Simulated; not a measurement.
Method: DFT PBE+D3(BJ), scalar-relativistic, plane waves, PAW. Settings: cutoff 420 eV, Γ-centred meshes spaced at most about 0.3 Å⁻¹, and about 0.25 Å⁻¹ or finer for metals (2π included), Gaussian smearing. No spin polarisation in the final relaxations.

Temperature and zero-point effects are left out.

Two relaxed structures of WS2:

A. Space group P-3m1 (No. 164), trigonal, a = 3.188 Å, c = 5.885 Å. W is surrounded by 6 S at 2.42 Å; around S lie 3 W at 2.42 Å.

B. Space group P2_1/m (No. 11), monoclinic, a = 5.695 Å, b = 3.213 Å, c = 5.822 Å, β = 90.3°. Around W lie 6 S at 2.38–2.51 Å and 2 W at 2.79 Å; S on its first site has 3 W at 2.38–2.41 Å; S on its second site is surrounded by 3 W at 2.46–2.51 Å.

**Question.** Which would you expect to be lower, and how large is the difference?

**Answer.** B is lower, by 100 meV/atom. The two are nearly one structure: a small distortion parts them. A has the cadmium iodide type, space group P-3m1 (No. 164), 17.3 Å³/atom and no gap on its mesh; B has space group P2_1/m (No. 11), 17.8 Å³/atom and no gap. Both come from invented guesses. The part of the Crystallography Open Database at hand lists WS2 in space groups No. 160, 194; no cell shown has one of them.

Spin–orbit coupling, which can matter for W, is left out. A magnetic state wasn't ruled out in cells without spin, among them P-3m1. Cells relaxed within their symmetry can be saddle points. The P2_1/m cell of WS2 came from shaking the P-3m1 one.

Of two of the runs behind this (PBE+D3(BJ) cell relaxation; inputs of 3 to 6 atoms), the shorter needed 65 s of wall time and the longer 2.6 min, on one thread of Arm Neoverse V2. Launch command: `dft run input.yaml --threads 1 --pin off --max-ram 2048MiB --backend cpu --events-out ev --progress --plain --runs-dir out`. The hosts were shared, and the program was a development build.
